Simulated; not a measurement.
# YbAs (CsCl-type structure)

Computed with an electronic-structure code (plane waves, PAW, 420 eV cutoff): PBE+U (U_eff = 6 eV on Yb 4f), scalar-relativistic, collinear spin, Γ-centred 8×8×8 mesh, 0.05 eV Gaussian smearing; PAW files: the program's generated set soft_2.

```
Yb As
1.0
     3.62831    0.00000    0.00000
     0.00000    3.62831    0.00000
     0.00000    0.00000    3.62831
Yb As
1 1
Direct
  0.00000 0.00000 0.00000
  0.50000 0.50000 0.50000
```

This is a trial structure; measured cells of the compound in the Crystallography Open Database are in space group Fm-3m (rock salt).

Magnetic state: non-magnetic, site spin moments none.

The run above is the reference. The same cell was run again with other input settings; several of them aren't fit for production, so the rows show the settings' effect and aren't properties of the material.

| keys changed | outcome | ΔE (meV/atom) | P (GPa) | gap on the mesh (eV) | cell moment (μB) | largest force component (eV/Å) | SCF iterations | rough core-seconds | new warnings |
| --- | --- | --- | --- | --- | --- | --- | --- | --- | --- |
| none (reference) | converged | 0.0 | 0.0 | metal | 0.00 | 0.000 | – | – | – |
| kpoints.mp_grid.grid: [8, 8, 8] → [4, 4, 4]; scf.initial_density.chi_scale: 0.0 | converged | -34.1 | 0.1 | metal | -0.13 | 0.000 | 32 | 26 | – |
| hamiltonian.hubbard: {"sites": [{"species": "Yb", "l": "f", "u_eff": 6.0}]} → {"sites": [{"species": "Yb", "l": "f", "u_eff": 8.0}], "double_counting": "amf"}; kpoints.mp_grid.shift: [0.5, 0.5, 0.5]; accuracy: "high" | converged | – | -6.0 | 0.03 | 1.03 | 0.000 | 25 | 40 | – |
| basis.xc_grid: 3; scf.mixing.preconditioner: "kerker_dos"; hamiltonian.xc: "pbe" → "rpbe" | converged | – | 2.2 | metal | 0.00 | 0.000 | 33 | 100 | – |
| hamiltonian.pseudopotentials: {"kind": "nc", "accuracy": "standard"}; scf.n_extra_bands: 2; hamiltonian.dispersion: "d3bj" | refused | – | – | – | – | – | 0 | 0.1 | – |
| basis.xc_grid: 1 | converged | 0.0 | 0.0 | metal | 0.00 | 0.000 | 28 | 90 | – |
| basis.xc_grid: 2 | converged | 0.0 | 0.0 | metal | 0.00 | 0.000 | 28 | 90 | – |

ΔE is the energy with the smearing extrapolated to zero. It is left out where the change alters the Hamiltonian or the spin treatment. The varied runs start from atomic densities (corrected by the program's trained start where that serves), with the default search for lower states unless a row changes it.

Task: What happens with these changes: scf.algorithm: "direct_min"; hamiltonian.dispersion: "d4"?

Result: outcome converged, P (GPa) -2.2, gap on the mesh (eV) metal, cell moment (μB) 0.00, largest force component (eV/Å) 0.000, SCF iterations 28, rough core-seconds 110.

The pair part of a dispersion correction pulls inward (a three-body part mostly pushes out), and in metals and ionic crystals with large ions it often overbinds.

2 further runs (cut off, refused for memory, with changed atoms or starts, or in doubt) are left out.

Of the reference: Scalar-relativistic only: spin–orbit splittings of the heavy atoms' levels are missing. The run wasn't fully tested for a lower electronic state. The run holds 0.9 f electrons more on Yb than the trivalent ion has, so it is divalent here. In such compounds it is trivalent as a rule, so this state is likely an artefact, and the extra f charge swells the ion.

Hardware used for the timed runs behind this: 2 threads of Arm Neoverse V1. The hosts were shared, and the program was a development build.
